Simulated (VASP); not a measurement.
Zn2SnN2: relaxation of cell and atoms with PBE

Zn2SnN2:

```
Zn Sn N
1.0
     3.40016    0.00000    0.00000
    -1.70008    2.94462    0.00000
     0.00000    0.00000    7.68752
Zn Sn N
2 1 2
Direct
  0.33333 0.66667 0.36701
  0.33333 0.66667 0.63299
  0.00000 0.00000 0.00000
  0.00000 0.00000 0.28436
  0.00000 0.00000 0.71564
```

The cell was built by a generator and needn't be a form met in nature.

* Program: VASP 6.6.1
* Task: relaxation of cell and atoms
* Functional: PBE
* Potentials or basis: VASP PAW PBE potentials, release 64 (Zn, Sn_d, N)
* Cutoff: 520 eV
* k mesh: 5 × 5 × 2
* Occupations: gaussian, width 0.15 eV
* Spin: no spin polarisation
* Further INCAR settings: PREC = Normal; ALGO = Fast; EDIFF = 0.0001; IBRION = 2; EDIFFG = -0.08; NSW = 24; ISIF = 3

```
Relaxed volume                         : 16.09 Å³/atom
Relaxed cell                           : a = 3.363 Å, b = 3.363 Å, c = 8.214 Å, α = 90.00°, β = 90.00°, γ = 120.00°
Space group after relaxing (to 0.05 Å) : P-6m2 (No. 187)
Energy gained by relaxing              : 287.1 meV/atom
Ionic steps                            : 21
Pressure after relaxing                : -0.5 GPa
Largest force after relaxing           : 0.062 eV/Å
Band gap on the k mesh                 : none (metal or under the smearing width)
```

Forces on the atoms (eV/Å):
```
Zn   0.000  0.000  0.013
Zn   0.000  0.000 -0.013
Sn   0.000  0.000  0.000
N    0.000  0.000 -0.062
N    0.000  0.000  0.062
```

The path:
| step | energy change (eV) | largest force (eV/Å) | pressure (GPa) | volume (Å³) |
| --- | --- | --- | --- | --- |
| 1 | 0.0000 | 5.7631 | 0.89 | 76.97 |
| 2 | -1.3439 | 0.4118 | 0.03 | 77.76 |
| 3 | -1.3459 | 0.3614 | 0.14 | 77.77 |
| 4 | -1.3844 | 0.3140 | -0.79 | 77.91 |
| 5 | -1.3932 | 0.2678 | -1.05 | 78.01 |
| 6 | -1.4022 | 0.1023 | 0.36 | 76.74 |
| 7 | -1.4015 | 0.0778 | 2.51 | 76.57 |
| 8 | -1.4022 | 0.1123 | 0.34 | 76.72 |
| 9 | -1.4019 | 0.0871 | 1.02 | 76.64 |
| 10 | -1.4020 | 0.1207 | 1.03 | 76.68 |
| 11 | -1.4135 | 0.0757 | 1.00 | 77.16 |
| 12 | -1.4226 | 0.1054 | 1.58 | 77.82 |
| 13 | -1.4240 | 0.1718 | 1.83 | 79.12 |
| 14 | -1.4301 | 0.1692 | 0.42 | 80.31 |
| 15 | -1.4306 | 0.1677 | -0.29 | 80.85 |
| 16 | -1.4306 | 0.1699 | -0.47 | 80.76 |
| 17 | -1.4305 | 0.1689 | 0.14 | 80.53 |
| 18 | -1.4306 | 0.1663 | 0.34 | 80.65 |
| 19 | -1.4306 | 0.1683 | 0.04 | 80.72 |
| 20 | -1.4324 | 0.1460 | 0.39 | 80.65 |
| 21 | -1.4353 | 0.0625 | -0.46 | 80.45 |

Final structure:
```yaml
crystal:
  lattice:
    - [3.36304, 0.00000, 0.00000]
    - [-1.68152, 2.91247, 0.00000]
    - [0.00000, 0.00000, 8.21373]
  atoms:
    - { symbol: Zn, position: [0.33333, 0.66667, 0.30872] }
    - { symbol: Zn, position: [0.33333, 0.66667, 0.69128] }
    - { symbol: Sn, position: [0.00000, 0.00000, 0.00000] }
    - { symbol: N, position: [0.00000, 0.00000, 0.27376] }
    - { symbol: N, position: [0.00000, 0.00000, 0.72624] }
```

Levels at points of the mesh, in eV from the Fermi level:
```csv
k point,band 22,band 23,band 24,band 25,band 26,band 27
"(0.00, 0.00, 0.00)",-0.06,0.11,0.11,2.06,2.53,5.47
"(0.00, 0.00, 0.50)",-0.02,0.07,0.07,0.60,3.95,4.44
```

Run time: 110 s on 1 thread of Intel(R) Xeon(R) Platinum 8488C (Sapphire Rapids) (shared host), peak memory 0.17 GiB.

Caveat: the k mesh is coarse (spacing up to 0.43 Å⁻¹), so the values aren't converged; the relaxation stopped at a loose force limit of 0.08 eV/Å, so its end isn't a converged minimum.
